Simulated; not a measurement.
# TePt (P-6m2): settings compared, part 2 of 2

### Step 3. Relaxation of cell and atoms, HSE03

Contents of input:

```
crystal:
  lattice:
    - [3.95487585, 0.0, 0.0]
    - [-1.97743793, 3.42502296, 0.0]
    - [0.0, 0.0, 3.85976289]
  atoms:
    - { symbol: Pt, position: [0.0, 0.0, 0.0] }
    - { symbol: Te, position: [0.6666666667, 0.3333333333, 0.5] }
hamiltonian:
  xc: { exchange: pbe, correlation: pbe, exx: { coeff: 0.25, omega: 0.3 } }
  pseudopotentials: { kind: paw }
kpoints:
  mp_grid: { grid: [4, 4, 4] }
scf:
  occupations: { method: fermi_dirac, width: 0.05 }
output:
  forces: true
  stress: true
  eigenvalues: true
relax:
  f_tol: 0.01
  max_steps: 40
  cell: { stress_tol: 0.05 }
```

Potentials or basis: built-in PAW.

Standard output:

```text
GPUs: using 1 of 1 available (devices: 1).
Engine: dft, x86_64-unknown-linux-gnu
Pseudopotentials: kind: paw
Pseudopotential: Pt, paw, valence charge 18, recommended cutoff 420 eV (normal), Pt.paw
Pseudopotential: Te, paw, valence charge 16, recommended cutoff 420 eV (normal), Te.paw
Functional definition: unnamed
  parameter a_1 = 0.25
  parameter omega_1 = 0.3/angstrom
  exchange = pbe_x + (-a_1)*pbe_x_sr(omega_1) + a_1*exact_x_sr(omega_1)
  correlation = pbe_c
device memory: the entry about to start is reckoned to put 0.5 GiB on a device that reports 53.5 GiB free (of which the cap on the GPU budget leaves the run 18.0 GiB)
GPU FFT provider: cuFFT
GPU libraries: cuBLAS 13.8.2, cuFFT 12.4.0, cuSOLVER 12.3.4
Crystal: 2 atoms, lattice volume = 52.283 Å³
Basis set: ecut = 420 eV, 1057 PW (Γ), exchange–correlation on 54×54×54 points (8 copies of the dense FFT grid, shifted against one another)
Bands: 21, of which v1, the nominal top of the filled ones, is band 17 counted from 1 (16 counted from 0)
Symmetry: 12 space group operations
Space group: P-6m2 (ITA 187), of the structure as read, at distance tolerance 3.7e-5 Å
k-points: 12 of 64 (time reversal used)
Non-local potential: Pt, projectors of the file, l = 0: 3, l = 1: 2, l = 2: 2, l = 3: 1
Non-local potential: Te, projectors of the file, l = 0: 2, l = 1: 2, l = 2: 2, l = 3: 2
PAW form: soft (Blöchl's): semilocal exchange-correlation on the pseudo side does not see the compensation charge
PAW frozen core: Pt, regenerated for the run's functional, and the local potential with it (the file was generated under x = pbe(κ = 0.804, μ = 0.2195149727645171), c = pbe(β = 0.06672455060314922))
PAW frozen core: Te, regenerated for the run's functional, and the local potential with it (the file was generated under x = pbe(κ = 0.804, μ = 0.2195149727645171), c = pbe(β = 0.06672455060314922))
PAW one-centre angular grid: Pt, 590 points (default); XC on 64 Gauss nodes
PAW one-centre angular grid: Te, 590 points (default); XC on 64 Gauss nodes
Initial density: superposition of atomic densities (neutral atoms: chi_scale 0, normalization atom), corrected by the library's trained network
Initial wavefunctions: pseudopotential atomic-orbital guess
GPU buffer pool allocated for 19683 grid points (all kernels)
GPU transforms: local potential and band sums: pruned to the plane-wave sphere, on 25×27×25
Functional: x = pbe(κ = 0.804, μ = 0.2195149727645171), c = pbe(β = 0.06672455060314922), warm-up for x = pbe(κ = 0.804, μ = 0.2195149727645171) + 0.25 (exact − pbe) at short range (hse, ω = 0.3 Å⁻¹), c = pbe(β = 0.06672455060314922)
SCF iter   1: F=—  HF=-19502.510781 eV  |F-HF|=—  |Δ(HF+E_count)|=         —  Δρ=5.74e-3  dr2=1.88e-2  ethr=1.77e-3  ⟨swp⟩=8.2  Hψ=1029  notcnv=0
preconditioner: auto → none  [insulator: Δε(μ)=0.153 eV  Ē_g=7.732 eV  σ=0.050 eV  W_gap=0.64  n_scr=20 (ndim 8)  ℏωp=20.5 eV  f_vac=0.003  D(μ)=1.70/eV (n_scr^D=8)]
iter 2 solved again at ethr=2.39e-6 eV; its pass at ethr=5.53e-5 eV (dr2=8.13e-4 eV) is discarded
[... 304 lines left out ...]
SCF iter   4: F=-19509.457556 eV  HF=-19509.457556 eV  |F-HF|=0.00e0  |Δ(HF+E_count)|=  4.00e-11  Δρ=8.40e-8  dr2=3.78e-12  ethr=1.00e-12  ⟨swp⟩=2.1  Hψ=457  notcnv=0
SCF 20 converged in 4 iterations: F = -19509.457556 eV  dr2 = 3.78e-12
  Residual-converged pass: ⟨swp⟩=4.8  Hψ=781  notcnv=0  max |occ|·‖R‖ = 9.9e-9 eV (tolerance 1.0e-8 eV)  dr2=4.33e-12  dr2_onsite=3.35e-13  max |Δocc| = 1.6e-14
hybrid outer 2: dexx = +2.983e-9 eV, tail = 6.51e-10 eV, Δε = 2.54e-4 eV (about 1.48e-5 eV left of the loop's levels)
GPU FFT provider: cuFFT
GPU libraries: cuBLAS 13.8.2, cuFFT 12.4.0, cuSOLVER 12.3.4
GPU buffer pool allocated for 17496 grid points (all kernels)
GPU transforms: local potential and band sums: pruned to the plane-wave sphere, on 25×25×24
Exchange kernel: α = 0.2500, screened, ω = 0.3000 Å⁻¹, Wigner–Seitz truncation, v(0) = 502.1475 eV·Å³, q-mesh 4×4×4, nearest image of the exchange supercell L = 13.77 Å, pair-density grid 18×18×18, without the augmentation charges, whose exchange is taken in its separable form by FFT convolution over the k-point mesh (sized by the pseudopotential files, 24×24×24 at the most), smooth part of the exact exchange by density-matrix convolution in up to 1.46 GiB of GPU memory as planned if the GPU has room (build and FFT work areas not counted)
Frozen-core exchange: fock
SCF iter   1: F=—  HF=-19509.457556 eV  |F-HF|=—  |Δ(HF+E_count)|=         —  Δρ=1.33e-7  dr2=6.90e-12  ethr=9.58e-12  ⟨swp⟩=10.2  Hψ=747  notcnv=0
SCF iter   2: F=-19509.457556 eV  HF=-19509.457556 eV  |F-HF|=0.00e0  |Δ(HF+E_count)|=  3.64e-12  Δρ=2.31e-8  dr2=1.28e-13  ethr=1.00e-12  ⟨swp⟩=2.0  Hψ=456  notcnv=0
SCF 21 converged in 2 iterations: F = -19509.457556 eV  dr2 = 1.28e-13
  Residual-converged pass: ⟨swp⟩=4.0  Hψ=802  notcnv=0  max |occ|·‖R‖ = 8.1e-9 eV (tolerance 1.0e-8 eV)  dr2=1.14e-13  dr2_onsite=2.76e-14  max |Δocc| = 5.9e-15
hybrid outer 3: dexx = +4.832e-13 eV, tail = 3.45e-13 eV, Δε = 9.86e-6 eV (about 1.26e-6 eV left of the loop's levels), ΔF = 7.40e-17 eV/Å (tail 3.31e-6)
relax step   6: F+E_penalty+E_count = -19509.45755552 eV  Δ(F+E_penalty+E_count) = +2.435e-3 eV  max|allowed force component| = 2.024e-17 eV/Å  Δτ_max = 0.0000 Å  P = -0.018 GPa  Ω = 43.863 Å³  stress off target by 2.43e-2 GPa  SCF on the basis re-selected at this cell (its energy is not comparable with the rows above)  (12 SCF iters)
basis re-selected at this cell: Δ(F+E_penalty+E_count) = +2.435e-3 eV, ΔP = -0.001 GPa vs the last step (what re-selecting the basis moved, of the pressure what is left beyond the Pulay correction that the steps carried, after the strain that the cell walked since its last selection, with what the two solves' SCF thresholds leave and, on support functions, any second-order correction that the steps lacked; it is no measure of the basis error at this ecutwfc). The dense FFT grid was sized anew with the basis: this SCF ran on 27×27×24 points, the steps before it on 27×27×27, so part of this shift can come from that change (see relax.cell in the input reference). This SCF's stress stands 2.43e-2 GPa from its target on what of the cell is left free (relax.cell.stress_tol is 5.00e-2 GPa) and its largest allowed force component is 2.02e-17 eV/Å (relax.f_tol is 1.00e-2 eV/Å): within both
hybrid SCF converged: 3 outer / 12 inner (+0 warm-up), last move |dexx| = 4.83e-13 eV, tail = 3.45e-13 eV
Stability not checked: this state was not tested for a lower state beside it, because the functional holds exact exchange (a hybrid, or Hartree-Fock), whose exchange loop this test does not read (fock_operator; see scf.lower_state_search)
Free energy (F): -19509.457556 eV
Frozen-core exchange: fock
Harris-Foulkes:  -19509.457556 eV  (|F-HF|=0.00e0)
Internal energy: -19509.451559 eV  (E = F + TS)
E sigma→0 (E₀):  -19509.454557 eV
Entropy (-TS):   -0.005997 eV (-2.998 meV/atom)
Fermi energy:    15.305408 eV
--- Per-component energies (eV) ---
  E_band       = -501.345574
  E_kinetic    = 821.356792
  E_local      = -2950.787872  (includes V_loc(G=0)·N_el)
  E_nonlocal   = -108.601414
  E_hartree    = 1443.072129
  E_xc         = -313.391845
  E_vxc        = -327.506634  (∫ρ·V_xc dr)
  E_exx        = -103.280457  (= α·E_x^exact, valence–valence)
  E_paw        = -14093.529715  (= ΣΔE_a)
  E_vpaw       = -615.389743  (= ΣTr[D̂ρ^β])
  E_aug_tail   = -0.000042  (compensation charges beyond the density's cutoff)
  E_ewald      = -4202.069979
  E_core_change = -2.219156  (= ΣΔE_core)
  E_smearing   = -0.005997  (= −TS)
  E_closure    = -0.000000  (closes the sum)
  Σ components = -19509.457556   (vs F -19509.457556, Δ=0.00e0)
--- Forces (eV/Å), atoms counted from 1 ---
  atom   1  Pt    -0.00000000     0.00000000     0.00000000
  atom   2  Te     0.00000000    -0.00000000     0.00000000
  max |Σ_I F_I| component: 3.47e-17 eV/Å
--- Stress (GPa, compression-positive) ---
       -0.024269       0.000000       0.000000
        0.000000      -0.024269       0.000000
        0.000000       0.000000      -0.006026
  P = ⅓ Tr σ = -0.0182 GPa (-0.182 kbar)
--- Band table (eV; the first three rows and the last of 12) ---
  k-point 0: bands = ["-86.9412", "-39.9765", "-39.9179", "-39.9179", "-25.1305", "-25.1054", "-25.1054", "-25.0913", "-25.0913", "0.0609", "10.2224", "10.2224", "10.3558", "12.2374", "12.2374", "14.4445", "16.4834", "16.4834", "17.2704", "21.8560", "22.1213"]
  k-point 1: bands = ["-86.9410", "-39.9885", "-39.9167", "-39.9167", "-25.1159", "-25.1090", "-25.1090", "-25.0919", "-25.0919", "0.8439", "9.1670", "10.5280", "10.5280", "11.6271", "11.6271", "12.4984", "16.8249", "16.8249", "19.1928", "22.7920", "22.7920"]
  k-point 2: bands = ["-86.9408", "-40.0004", "-39.9155", "-39.9155", "-25.1124", "-25.1124", "-25.1013", "-25.0925", "-25.0925", "2.0839", "6.7048", "10.6328", "10.6328", "11.4702", "11.4702", "13.0844", "16.6091", "16.6091", "21.0697", "21.6171", "24.9190"]
  k-point 11: bands = ["-86.9409", "-39.9986", "-39.9206", "-39.9181", "-25.1159", "-25.1126", "-25.0973", "-25.0886", "-25.0851", "2.7777", "8.3129", "8.8046", "10.6405", "11.6181", "12.6576", "13.4882", "13.8886", "16.0231", "17.1938", "18.5388", "22.9804"]
--- Relaxed structure (5 steps of the walk, 5 accepted, 1 SCFs on fresh bases) ---
  F+E_penalty+E_count = -19509.45755552 eV   max|allowed force component| = 2.024e-17 eV/Å   (the final SCF, on the basis selected at the relaxed cell)
  cell:  # Å, volume = 43.8632 Å³
    - [3.835326091230896, 2.799489250148182e-9, 1.850260753325003e-33]
    - [-1.917663048039877, 3.321489825403485, 6.772424370030692e-34]
    - [1.805762823627349e-33, 1.805762823627349e-33, 3.4432215437411653]
  atoms:
    - { symbol: Pt, position: [-3.700743415524894e-17, -5.248241050156102e-34, 0.0] }
    - { symbol: Te, position: [0.6666666666666666, 0.3333333333333332, 0.49999999999999994] }
```

Wall time 34 s (1 × NVIDIA H100 80GB HBM3 with 2 threads of AMD EPYC 7R13 (Zen 3), shared host); peak memory 1.8 GiB.

Results:

```yaml
Free_energy: -19509.4576 eV
Relaxed_volume: 21.93 Å³/atom
Relaxed_cell: a = 3.835 Å, b = 3.835 Å, c = 3.443 Å, α = 90.00°, β = 90.00°, γ = 120.00°
Space_group_after_relaxing_to_0.05_Å: P-6m2 (No. 187)
Energy_gained_by_relaxing: 266.4 meV/atom
Ionic_steps: 6
Pressure_after_relaxing: 0.0 GPa
Band_gap_on_the_k_mesh: none (metal or under the smearing width)
```

The path:
```
step  energy change (eV)  largest force (eV/Å)  volume (Å³)
   1              0.0000                0.0000        52.28
   2             -0.4237                0.0000        46.80
   3             -0.5295                0.0000        43.23
   4             -0.5348                0.0000        43.97
   5             -0.5352                0.0000        43.86
   6             -0.5328                0.0000        43.86
```

Final structure:
```cif
data_structure
_symmetry_space_group_name_H-M 'P 1'
_symmetry_Int_Tables_number 1
_cell_length_a 3.8353
_cell_length_b 3.8353
_cell_length_c 3.4432
_cell_angle_alpha 90.000
_cell_angle_beta 90.000
_cell_angle_gamma 120.000
_cell_volume 43.86
loop_
_atom_site_label
_atom_site_type_symbol
_atom_site_fract_x
_atom_site_fract_y
_atom_site_fract_z
_atom_site_occupancy
Pt1 Pt 0.00000 0.00000 0.00000 1
Te1 Te 0.66667 0.33333 0.50000 1
```

Caveat: the k mesh is coarse (spacing up to 0.46 Å⁻¹), so the values aren't converged, least of all with exact exchange; the volume moved by over 15 %; the plane-wave basis is chosen anew once the cell has moved, so the energies of steps on either side of that aren't comparable; the PAW data sets come from PBE, with cores solved anew for the run's functional, which leaves a small shift of forces and pressure. The run has no spin-orbit coupling, so splittings on Pt, Te are missing.

### Step 4. Relaxation of cell and atoms, HSEsol

input: that of step 3 with these lines changed.

```diff
@@ -9,3 +9,6 @@
 hamiltonian:
-  xc: { exchange: pbe, correlation: pbe, exx: { coeff: 0.25, omega: 0.3 } }
+  xc:
+    exchange: hjs_pbesol
+    correlation: pbesol
+    exx: { coeff: 0.25, omega: 0.207 }
   pseudopotentials: { kind: paw }
@@ -19,2 +22,6 @@
   eigenvalues: true
+  write_density: true
+  write_potential: true
+  elf: true
+  volumetric_format: npy
 relax:
```

Run time: 36 s. Hardware: 1 × NVIDIA H100 80GB HBM3 with 2 threads of AMD EPYC 7R13 (Zen 3), shared host; peak memory 1.9 GiB.

It converged, with:

```
Free energy                            : -19348.7481 eV
Relaxed volume                         : 21.33 Å³/atom
Relaxed cell                           : a = 3.798 Å, b = 3.798 Å, c = 3.414 Å, α = 90.00°, β = 90.00°, γ = 120.00°
Space group after relaxing (to 0.05 Å) : P-6m2 (No. 187)
Energy gained by relaxing              : 360.7 meV/atom
Ionic steps                            : 6
Pressure after relaxing                : 0.0 GPa
Band gap on the k mesh                 : none (metal or under the smearing width)
```

The path:
| step | energy change (eV) | largest force (eV/Å) | volume (Å³) |
| --- | --- | --- | --- |
| 1 | 0.0000 | 0.0000 | 52.28 |
| 2 | -0.5362 | 0.0000 | 46.65 |
| 3 | -0.7176 | 0.0000 | 42.44 |
| 4 | -0.7233 | 0.0000 | 42.69 |
| 5 | -0.7244 | 0.0000 | 42.65 |
| 6 | -0.7215 | 0.0000 | 42.65 |

Final structure:
```
Pt Te
1.0
     3.79799    0.00000    0.00000
    -1.89899    3.28916    0.00000
     0.00000    0.00000    3.41425
Pt Te
1 1
Cartesian
  0.0000 0.0000 0.0000
  1.8990 1.0964 1.7071
```

Levels at points of the mesh, in eV from the Fermi level:
| k point | band 14 | band 15 | band 16 | band 17 | band 18 | band 19 | band 20 | band 21 |
| --- | --- | --- | --- | --- | --- | --- | --- | --- |
| (0.00, 0.00, 0.00) | -3.32 | -3.32 | -0.96 | 1.24 | 1.24 | 2.15 | 6.59 | 6.95 |
| (0.00, 0.00, -0.50) | -4.14 | -4.14 | -2.43 | 1.39 | 1.39 | 5.92 | 6.46 | 9.86 |
| (0.00, -0.50, 0.00) | -3.98 | -3.43 | -2.90 | -2.12 | 2.81 | 3.61 | 6.92 | 9.63 |
| (0.00, -0.50, -0.50) | -3.12 | -2.98 | -2.64 | -0.98 | -0.45 | 2.92 | 5.09 | 5.85 |

Caveat: the k mesh is coarse (spacing up to 0.46 Å⁻¹), so the values aren't converged, least of all with exact exchange; the volume moved by over 15 %; the plane-wave basis is chosen anew once the cell has moved, so the energies of steps on either side of that aren't comparable; the PAW data sets come from PBE, with cores solved anew for the run's functional, which leaves a small shift of forces and pressure. Spin-orbit coupling is left out, which matters for the levels of Pt, Te.

### Step 5. Overview

| task | level | spin | cell | k mesh | gap on the mesh (eV) | pressure (GPa) | relaxed volume (Å³/atom) |
| --- | --- | --- | --- | --- | --- | --- | --- |
| single point | HSE06 | SOC, no magnetisation | as given | 4 × 4 × 3 | none | -14.3 | - |
| relaxation of cell and atoms | HSE03 | off | relaxed | 4 × 4 × 4 | none | 0.0 | 21.93 |
| relaxation of cell and atoms | HSEsol | off | relaxed | 4 × 4 × 4 | none | 0.0 | 21.33 |

Alike in all rows: potentials or basis built-in PAW; cutoff (eV) 420; smearing fermi-dirac 0.05 eV; the mesh is coarse, so values aren't converged.

Caveats: all runs use coarse meshes; the PAW data sets come from PBE, with cores solved anew for the run's functional, which leaves a small shift of forces and pressure; the volume moved by over 15 % (some runs); the plane-wave basis is chosen anew once the cell has moved, so the energies of steps on either side of that aren't comparable (some runs); the thresholds are loose for stress (some runs).

Total energies depend on the potentials used, so only differences within one code and one set of settings carry meaning.
